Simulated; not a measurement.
MgS, 4H polytype was put through the program (plane waves). Cell and atoms come from a relaxation with r2SCAN.

Structure:
```cif
data_structure
_symmetry_space_group_name_H-M 'P 1'
_symmetry_Int_Tables_number 1
_cell_length_a 4.0148
_cell_length_b 4.0148
_cell_length_c 13.0019
_cell_angle_alpha 90.000
_cell_angle_beta 90.000
_cell_angle_gamma 120.000
_cell_volume 181.49
loop_
_atom_site_label
_atom_site_type_symbol
_atom_site_fract_x
_atom_site_fract_y
_atom_site_fract_z
_atom_site_occupancy
Mg1 Mg 0.00000 0.00000 0.99894 1
Mg2 Mg 0.33333 0.66667 0.24980 1
Mg3 Mg 0.00000 0.00000 0.49894 1
Mg4 Mg 0.66667 0.33333 0.74980 1
S1 S 0.00000 0.00000 0.18798 1
S2 S 0.33333 0.66667 0.43828 1
S3 S 0.00000 0.00000 0.68798 1
S4 S 0.66667 0.33333 0.93828 1
```

Main lines of the log:
```
Functional definition: r2SCAN
Crystal: 8 atoms, lattice volume = 181.491 Å³
Basis set: ecut = 500 eV, 4661 PW (Γ)
Bands: 40, of which v1, the nominal top of the filled ones, is band 32 counted from 1 (31 counted from 0)
Symmetry: 12 space group operations
k-points: 26 of 72 (irreducible under 2 space group operations, time reversal used)
preconditioner: auto → Resta (q_TF=auto, 2.293 Å⁻¹)  ε∞=3.2  [insulator: Δε(μ)=4.110 eV  ℏωp=15.6 eV]
SCF 1 converged in 8 iterations: F = -11342.086291 eV  dr2 = 8.55e-11
SCF 1 converged in 4 iterations: F = -11341.878642 eV  dr2 = 2.32e-8
Free energy (F): -11342.086291 eV
Fermi energy:    2.881695 eV
--- Per-component energies (eV) ---
  E_band       = -1550.446198
  E_kinetic    = 733.925270
  E_local      = -7544.698126
  E_nonlocal   = 494.868294
  E_hartree    = 2736.205534
  E_xc         = -479.889995
  E_vxc        = -541.539835
  E_paw        = -3623.337422
  E_vpaw       = -193.866324
  E_vtau       = 28.453361
  E_ewald      = -3658.615945
  E_core_change = -0.543900
--- Dielectric response (ions clamped): 3 representative field directions + reference, inside a basis on a mesh of 72 k-points ---
  ε∞ (high-frequency dielectric tensor):
        3.744160     0.000000     0.000000
        0.000000     3.744160     0.000000
        0.000000     0.000000     3.787701
  Born effective charges Z* (e; rows j = field, columns β = displacement):
    site 0:
         1.87530    0.00000    0.00000
         0.00000    1.87530    0.00000
         0.00000    0.00000    1.96505
    site 1:
         1.89497    0.00000    0.00000
         0.00000    1.89497    0.00000
         0.00000    0.00000    1.87017
    site 2:
         1.87530    0.00000    0.00000
         0.00000    1.87530    0.00000
         0.00000    0.00000    1.96505
    site 3:
         1.89497    0.00000    0.00000
         0.00000    1.89497    0.00000
         0.00000    0.00000    1.87017
    site 4:
        -1.87994    0.00000    0.00000
         0.00000   -1.87994    0.00000
         0.00000    0.00000   -1.93294
    site 5:
        -1.89033    0.00000    0.00000
         0.00000   -1.89033    0.00000
         0.00000    0.00000   -1.90228
    site 6:
        -1.87994    0.00000    0.00000
         0.00000   -1.87994    0.00000
         0.00000    0.00000   -1.93294
    site 7:
        -1.89033    0.00000    0.00000
         0.00000   -1.89033    0.00000
         0.00000    0.00000   -1.90228
  ε∞ is read to err by 2.0e-2, Z* by 1.7e-2 e
```

Q: Reconstruct the input.

A:
```yaml
crystal:
  # lattice and atoms as above
kpoints:
  mp_grid: { grid: [6, 6, 2] }
hamiltonian:
  xc: r2scan
scf:
  occupations: { method: fixed }
dielectric: {}
```
A response with clamped ions alone is the dielectric block. The term E_vtau belongs to a meta-GGA, which reads the kinetic-energy density. This is the file that was run; thresholds and some counts can't be read off the log exactly.

It took 65 s on 1 × NVIDIA H100 80GB HBM3 with 2 threads of AMD EPYC 7R13 Processor (Zen 3), on a shared host, load about 0.9 per core; peak host memory 3.1 GiB.

No spin polarisation and no zero-point or thermal motion; the cell was built from a prototype and may be hypothetical.

For a response run the program warns that the ground state's bands aren't all converged, so ε∞ carries an extra error.
